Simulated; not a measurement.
P2CO3: competing structures

Method: DFT PBE+D3(BJ), scalar-relativistic, plane waves, PAW. All cells share a 420 eV cutoff and Γ-centred k meshes spaced at most about 0.3 Å⁻¹ (about 0.25 or finer for metals, 2π included). Spin is collinear in cells that carry moments; the others ran without spin or lost their moments.

Energies over the elements count from the elements' standard structures at the same level (O₂ as a molecule), with no fitted energy shifts. The references include black phosphorus.

All energies are static (0 K, no zero-point motion). The comparison covers the computed candidates alone. The zero gap of P-3m1, P6/mmm at 10.9 Å³/atom, Cmmm may come from the functional, which often closes small gaps. The magnetic state reached may not be the lowest.

Invented guesses were relaxed alike, and ends that match in structure, energy and magnetic state were merged. ΔE counts from the first row. Coordination counts O atoms around C and P (those within 1.25 times the shortest such distance or 1.15 times the sum of covalent radii, 1.27 where that leaves under three; a plus sign parts nearer from farther groups; the shortest distance is added where it exceeds 1.18 times the sum of covalent radii). The ends were matched against large subsets of the Crystallography Open Database and the Materials Project, so a missing match doesn't prove that a structure is unreported.

```tsv
#	reached from	type and space group	atoms	Å³/atom	coordination	ΔE (meV/atom)	gap on mesh (eV)	moments	in databases
1	CsCu3O2 type (P-3m1)	P-3m1 (No. 164)	6	14.6	P 3, C 12 from 3.2 Å	0	0.00	parallel, 1.8 μB	no match
2	GdCo3B2 type (P6/mmm)	P6/mmm (No. 191)	6	10.9	P 6 from 2.0 Å, C 12 from 3.0 Å	851	0.00	parallel, 1.5 μB	no match
3	LaAl2Cu3 type (Cmmm)	Cmmm (No. 65)	6	10.8	P 4+2 from 2.1 Å, C 2 from 1.9 Å	1152	0.00	none	no match
4	random cell	P6/mmm (No. 191)	6	13.7	P 6 from 2.4 Å, C 12 from 3.4 Å	1244	0.00	none	no match
5	Tb2Co3Ni type (R-3m)	R-3m (No. 166)	6	10.4	P 6 from 2.3 Å, C 6 from 2.4 Å	1711	0.00	none	no match
```

The lowest: Space group P-3m1 (No. 164), trigonal, a = 4.878 Å, c = 4.240 Å. P is surrounded by 3 O at 1.61 Å and 3 C at 3.12 Å; C has 6 P at 3.12 Å and 12 O at 3.23 Å (long against the sum of covalent radii); O has 2 P at 1.61 Å, 4 O at 2.44 Å and 4 C at 3.23 Å. Its energy over the elements is +0.02 eV/atom. The formation energy is too near zero to say whether this cell lies below the elements. An observed structure of this formula, if there is one, may be missing.

Space group P-3m1 (No. 164). a = 4.878 Å, b = 4.878 Å, c = 4.240 Å, α = 90.00°, β = 90.00°, γ = 120.00°
| atom | site | symmetry | x | y | z |
| --- | --- | --- | --- | --- | --- |
| P | 2d | 3m. | 0.3333 | 0.6667 | 0.1842 |
| C | 1b | -3m. | 0.0000 | 0.0000 | 0.5000 |
| O | 3e | .2/m. | 0.5000 | 0.5000 | 0.0000 |

The second: Space group P6/mmm (No. 191), hexagonal, a = 5.234 Å, c = 2.749 Å. P has 6 O at 2.04 Å, 2 P at 2.75 Å, 3 C at 3.02 Å and 3 P at 3.02 Å; C has 2 C at 2.75 Å, 12 O at 2.96 Å and 6 P at 3.02 Å (long against the sum of covalent radii); O has 4 P at 2.04 Å, 6 O at 2.62–2.75 Å and 4 C at 2.96 Å. The shortest distance is 1.61 Å (P–O) in the first and 2.04 Å (P–O) in the second. Cells relaxed within their symmetry can be saddle points.

```
P C O
1.0
     5.23446    0.00000    0.00000
    -2.61723    4.53317    0.00000
     0.00000    0.00000    2.74905
P C O
2 1 3
Direct
  0.33333 0.66667 0.00000
  0.66667 0.33333 0.00000
  0.00000 0.00000 0.00000
  0.50000 0.00000 0.50000
  0.50000 0.50000 0.50000
  0.00000 0.50000 0.50000
```

Some types were kept out of the candidates beforehand, so the set may lack a known form.
